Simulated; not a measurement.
The calculation used DFT PBE, scalar-relativistic, plane waves, PAW. All cells share a 420 eV cutoff and Γ-centred k meshes spaced about 0.3 Å⁻¹ or finer (0.25 for metals, 2π included). No spin polarisation.

This relaxed Si5Ge2 cell comes from a structure search over trial cells.

```
Si Ge
1.0
     3.28914    1.89899    4.36010
    -3.28914    1.89899    4.36010
     0.00000   -3.79797    4.36010
Si Ge
5 2
Direct
  0.11433 0.11433 0.11433
  0.88567 0.88567 0.88567
  0.71964 0.00000 0.28036
  0.28036 0.71964 0.00000
  0.00000 0.28036 0.71964
  0.69972 0.69972 0.69972
  0.30028 0.30028 0.30028
```

Question: Is this structure dynamically stable?

Answer: As far as tested, yes. The phonons at Γ show no imaginary mode. After random moves of the atoms it relaxes back. Other q points weren't tested. The optical modes at Γ run from 118 to 496 cm⁻¹ without the long-range field that lifts LO modes in polar insulators. Si on a site of symmetry 3 has 3 Si at 2.37 Å, 1 Ge at 2.43 Å and 1 Si at 2.99 Å; Si on a site of symmetry 2 has 2 Si at 2.37 Å and 2 Ge at 2.43 Å; Ge is surrounded by 4 Si at 2.43 Å.

Wall-clock times, where recorded: PBE cell relaxation (7 atoms), 1.9 min on one thread; PBE phonon run, 6.5 min on 3 threads. They ran on Intel Xeon at 2.5 GHz (Skylake/Cascade Lake). This isn't a like-for-like benchmark. The hosts were shared with other jobs. The program was a development build.
